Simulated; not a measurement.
input.yaml

```yaml
crystal:
  lattice:
    - [6.1794938392, 0.0, 0.0]
    - [0.0, 6.1794938392, 0.0]
    - [0.0, 0.0, 6.1794938392]
  atoms:
    - { symbol: Lu, position: [0.0, 0.0, 0.0] }
    - { symbol: Lu, position: [0.5, 0.5, 0.5] }
    - { symbol: Lu, position: [0.25, 0.0, 0.5] }
    - { symbol: Lu, position: [0.75, 0.0, 0.5] }
    - { symbol: Lu, position: [0.5, 0.25, 0.0] }
    - { symbol: Lu, position: [0.5, 0.75, 0.0] }
    - { symbol: Lu, position: [0.0, 0.5, 0.25] }
    - { symbol: Lu, position: [0.0, 0.5, 0.75] }
hamiltonian:
  xc: r2scan
  pseudopotentials:
    kind: paw
    paw:
      Lu: "pseudopotentials/Lu.paw"
basis:
  ecutwfc: 500
  fft_grid_basis: typed
kpoints:
  mp_grid: { grid: [4, 4, 4], shift: [0, 0, 0] }
magnetization:
  spin_polarized: false
scf:
  occupations: { method: fermi_dirac, width: 0.1 }
relax:
  max_steps: 60
  f_tol: 0.01
  cell: {}
```

Terminal output

```
Engine: dft, x86_64-unknown-linux-gnu
Pseudopotentials: kind: paw
Pseudopotential: Lu, paw, valence charge 25, recommended cutoff 500 eV (meta_gga) 
Functional definition: r2SCAN
  parameter k0 = 0.174
  parameter k1 = 0.065
  parameter a1 = 4.9479
  exchange = r2scan_x(k0 = k0, k1 = k1, a1 = a1)
  correlation = r2scan_c
Crystal: 8 atoms, lattice volume = 235.971 Å³
Basis set: ecut = 500 eV, 6031 PW (Γ), exchange–correlation on 192×192×192 points (64 copies of the dense FFT grid, shifted against one another)
Bands: 120, of which v1, the nominal top of the filled ones, is band 100 counted from 1 (99 counted from 0)
Symmetry: 48 space group operations
Space group: Pm-3n (ITA 223), of the structure as read, at distance tolerance 6.2e-5 Å
k-points: 10 of 64
Non-local potential: Lu, projectors of the file, l = 0: 3, l = 1: 2, l = 2: 2, l = 3: 3
PAW form: soft (Blöchl's): semilocal exchange-correlation on the pseudo side does not see the compensation charge
PAW frozen core: Lu, regenerated for the run's functional (the file was generated under x = pbe(κ = 0.804, μ = 0.2195149727645171), c = pbe(β = 0.06672455060314922))
PAW one-centre angular grid: Lu, 974 points (default); XC on 160 Gauss nodes
Initial density: superposition of atomic densities (neutral atoms: chi_scale 0, normalization atom), corrected by the library's trained network
Initial wavefunctions: pseudopotential atomic-orbital guess
Functional: x = r2scan, c = r2scan; τ floored in thin density (d = 2e-4 eV/Å³)
SCF iter   1: F=—  HF=-117947.609836 eV  |F-HF|=—  |Δ(HF+E_count)|=         —  Δρ=1.03e-2  dr2=1.61e-1  dr2_τ=9.54e-2  ethr=1.77e-3  ⟨swp⟩=5.8  Hψ=4188  notcnv=0  defer=3
SCF iter   2: F=—  HF=-117947.604977 eV  |F-HF|=—  |Δ(HF+E_count)|=   4.86e-3  Δρ=6.48e-3  dr2=4.78e-2  dr2_τ=1.96e-2  ethr=8.04e-5  ⟨swp⟩=3.6  Hψ=3235  notcnv=0  defer=23
SCF iter   3: F=—  HF=-117947.557293 eV  |F-HF|=—  |Δ(HF+E_count)|=   4.77e-2  Δρ=3.96e-3  dr2=1.89e-2  dr2_τ=1.61e-3  ethr=2.39e-5  ⟨swp⟩=2.0  Hψ=2494  notcnv=0  defer=23
SCF iter   4: F=—  HF=-117947.570071 eV  |F-HF|=—  |Δ(HF+E_count)|=   1.28e-2  Δρ=8.16e-4  dr2=1.51e-3  dr2_τ=1.08e-4  ethr=9.46e-6  ⟨swp⟩=2.0  Hψ=2202  notcnv=0  defer=23
SCF iter   5: F=—  HF=-117947.569853 eV  |F-HF|=—  |Δ(HF+E_count)|=   2.18e-4  Δρ=4.29e-4  dr2=3.88e-4  dr2_τ=2.94e-5  ethr=7.55e-7  ⟨swp⟩=2.0  Hψ=2207  notcnv=0  defer=23
SCF iter   6: F=—  HF=-117947.569556 eV  |F-HF|=—  |Δ(HF+E_count)|=   2.97e-4  Δρ=2.35e-4  dr2=1.28e-4  dr2_τ=5.37e-6  ethr=1.94e-7  ⟨swp⟩=2.0  Hψ=2129  notcnv=0  defer=23
SCF iter   7: F=—  HF=-117947.569614 eV  |F-HF|=—  |Δ(HF+E_count)|=   5.76e-5  Δρ=7.32e-5  dr2=1.00e-5  dr2_τ=9.84e-7  ethr=6.41e-8  ⟨swp⟩=2.0  Hψ=2351  notcnv=0  defer=23
...
SCF iter   7: F=—  HF=-117947.613158 eV  |F-HF|=—  |Δ(HF+E_count)|=  1.46e-10  Δρ=2.90e-7  dr2=1.58e-10  dr2_τ=1.75e-11  ethr=1.00e-12  ⟨swp⟩=2.0  Hψ=2066  notcnv=0
SCF iter   8: F=-117947.613158 eV  HF=-117947.613158 eV  |F-HF|=0.00e0  |Δ(HF+E_count)|=  1.16e-10  Δρ=8.77e-8  dr2=2.11e-11  dr2_τ=9.53e-13  ethr=1.00e-12  ⟨swp⟩=4.7  Hψ=4507  notcnv=0
SCF 4 converged in 8 iterations: F = -117947.613158 eV  dr2 = 2.11e-11
relax step   4: F+E_penalty+E_count = -117947.61315753 eV  Δ(F+E_penalty+E_count) = -2.098e-3 eV  max|allowed force component| = 1.037e-17 eV/Å  Δτ_max = 0.0000 Å  P = -0.004 GPa  Ω = 244.760 Å³  stress off target by 3.58e-3 GPa  SCF on the basis re-selected at this cell (its energy is not comparable with the rows above)  (8 SCF iters)
basis re-selected at this cell: Δ(F+E_penalty+E_count) = -2.098e-3 eV, ΔP = +0.006 GPa vs the last step (what re-selecting the basis moved, of the pressure what is left beyond the Pulay correction that the steps carried, after the strain that the cell walked since its last selection, with what the two solves' SCF thresholds leave and, on support functions, any second-order correction that the steps lacked; it is no measure of the basis error at this ecutwfc). This SCF's stress stands 3.58e-3 GPa from its target on what of the cell is left free (relax.cell.stress_tol is 5.00e-2 GPa) and its largest allowed force component is 1.04e-17 eV/Å (relax.f_tol is 1.00e-2 eV/Å): within both
SCF converged after 8 iterations
Free energy (F): -117947.613158 eV
Harris-Foulkes:  -117947.613158 eV  (|F-HF|=0.00e0)
Internal energy: -117947.016048 eV  (E = F + TS)
E sigma→0 (E₀):  -117947.314603 eV
Entropy (-TS):   -0.597109 eV (-74.639 meV/atom)
Fermi energy:    13.019071 eV
--- Per-component energies (eV) ---
  E_band       = -301.520547
  E_kinetic    = 3339.981623
  E_local      = -54914.136228  (includes V_loc(G=0)·N_el)
  E_nonlocal   = 4563.087156
  E_hartree    = 23003.196310
  E_xc         = -1706.077341
  E_vxc        = -2323.348453  (∫ρ·V_xc dr)
  E_paw        = -59069.841093  (= ΣΔE_a)
  E_vpaw       = 2899.372825  (= ΣTr[D̂ρ^β])
  E_aug_tail   = 0.000101  (compensation charges beyond the density's cutoff)
  E_vtau       = 127.129931  (kinetic-family band-sum trace: ∫τ·v_τ [+ j·A + Jᵃ·Aᵃ] dr)
  E_ewald      = -33168.646761
  E_core_change = 5.420184  (= ΣΔE_core)
  E_smearing   = -0.597109  (= −TS)
  E_closure    = 0.000000  (closes the sum)
  Σ components = -117947.613158   (vs F -117947.613158, Δ=0.00e0)
--- Forces (eV/Å), atoms counted from 1 ---
  atom   1  Lu     0.00000000     0.00000000     0.00000000
  atom   2  Lu     0.00000000     0.00000000     0.00000000
  atom   3  Lu    -0.00000000    -0.00000000    -0.00000000
  atom   4  Lu     0.00000000     0.00000000     0.00000000
  atom   5  Lu    -0.00000000     0.00000000     0.00000000
  atom   6  Lu     0.00000000     0.00000000    -0.00000000
  atom   7  Lu     0.00000000     0.00000000     0.00000000
  atom   8  Lu    -0.00000000    -0.00000000    -0.00000000
  max |Σ_I F_I| component: 8.67e-18 eV/Å
--- Stress (GPa, compression-positive) ---
       -0.003582      -0.000000       0.000000
       -0.000000      -0.003582       0.000000
        0.000000       0.000000      -0.003582
  P = ⅓ Tr σ = -0.0036 GPa (-0.036 kbar)
--- Relaxed structure (3 steps of the walk, 3 accepted, 1 SCFs on fresh bases) ---
  F+E_penalty+E_count = -117947.61315753 eV   max|allowed force component| = 1.037e-17 eV/Å   (the final SCF, on the basis selected at the relaxed cell)
  cell:  # Å, volume = 244.7599 Å³
    - [6.2552799434629005, -2.407412430484044e-33, 6.419766481290786e-35]
    - [-2.8567960841744e-33, 6.2552799434629005, 0.0]
    - [1.2839532962581572e-34, 1.2839532962581572e-34, 6.2552799434629005]
  atoms:
    - { symbol: Lu, position: [-1.0157001635401155e-34, 8.205546544186642e-35, 8.400336966600566e-36] }
    - { symbol: Lu, position: [0.5, 0.5, 0.5] }
    - { symbol: Lu, position: [0.25, -2.4551709491755276e-34, 0.5] }
    - { symbol: Lu, position: [0.7500000000000001, -1.7798974848072496e-34, 0.5] }
    - { symbol: Lu, position: [0.5, 0.25, -6.448374608661015e-35] }
    - { symbol: Lu, position: [0.5, 0.7500000000000001, -6.448374608661015e-35] }
    - { symbol: Lu, position: [1.219519933659687e-34, 0.5, 0.25] }
    - { symbol: Lu, position: [1.2325059618206156e-34, 0.5, 0.7500000000000001] }
```

The r2SCAN relaxation behind this (8 atoms in its input) took 2 min of wall time on 2 threads (processor not recorded). The program was a development build.
